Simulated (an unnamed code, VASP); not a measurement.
NiO: VASP beside the unnamed code

File INCAR:

```
  PREC = Accurate
  ENCUT = 520
  EDIFF = 1E-6
  ISMEAR = 0
  SIGMA = 0.05
  LREAL = F
  LASPH = T
  NELM = 60
  ALGO = Normal
  ISIF = 2
  LWAVE = F
  LCHARG = F
  GGA = PE
  NBANDS = 15
```

KPOINTS

```
regular mesh
0
Gamma
  14 14 14
```

The input POSCAR:

```
NiO
1.0
    1.4909133174      0.8607792052      2.4344440826
   -1.4909133174      0.8607792052      2.4344440826
    0.0000000000     -1.7215584103      2.4344440826
Ni O
1 1
Direct
    1.0000000000      0.0000000000      0.0000000000
    0.5000000000      0.5000000000      0.5000000000
```

Input for the unnamed code:

```yaml
crystal:
  lattice:
    - [1.4909133174, 0.8607792052, 2.4344440826]
    - [-1.4909133174, 0.8607792052, 2.4344440826]
    - [0.0, -1.7215584103, 2.4344440826]
  atoms:
    - { symbol: Ni, position: [1.0, 0.0, 0.0] }
    - { symbol: O, position: [0.5, 0.5, 0.5] }
basis:
  ecutwfc: 420
  ecutrho_ratio: 4
kpoints:
  mp_grid: { grid: [14, 14, 14] }
hamiltonian:
  xc: pbe
scf:
  occupations: { method: gaussian, width: 0.05 }
output:
  forces: true
  stress: true
  eigenvalues: true
```

Alike in both runs: task single point; functional PBE; k mesh 14 × 14 × 14; occupations gaussian, width 0.05 eV; no spin polarisation.

|  | VASP | unnamed code |
| --- | --- | --- |
| version | VASP 6.6.1 | unnamed code |
| potentials or method | VASP PAW PBE potentials, release 64 (Ni, O) | scalar-relativistic, plane waves, PAW |
| plane-wave cutoff (eV) | 520 | 420 |
| valence electrons in the cell | 16 | 24 |

The unnamed code gave:

```
gap on the k mesh at the Fermi level (eV) : none
pressure (GPa)                            : -7.7
```

**Question.** Which values does VASP return?

**Answer.** gap on the k mesh at the Fermi level (eV): none; pressure (GPa): -7.5.

A gap of «none» marks a metal or a gap that the smearing closes. With one functional, cell and mesh, what is left measures potentials, basis and numerics. The two sets of potentials don't hold the same shells in valence.

Caveats: the run has no spin polarisation; semilocal functionals often make such compounds metallic where correlation or magnetic order opens a gap, which also shifts bond lengths. Spin polarisation is off, so any magnetic state and its effect on volume and gap are missing.

Run times:

- unnamed code: 2.6 s of wall time on 2 threads of an Arm Neoverse V1, started by `dft run input.yaml --threads 2 --pin off --max-ram 5120MiB --backend cpu --events-out ev --progress --plain --runs-dir out`.

Each time is that of a single run on a host shared with other jobs, which can slow it. A time includes anything else that the run computed. The unnamed code was a development build.
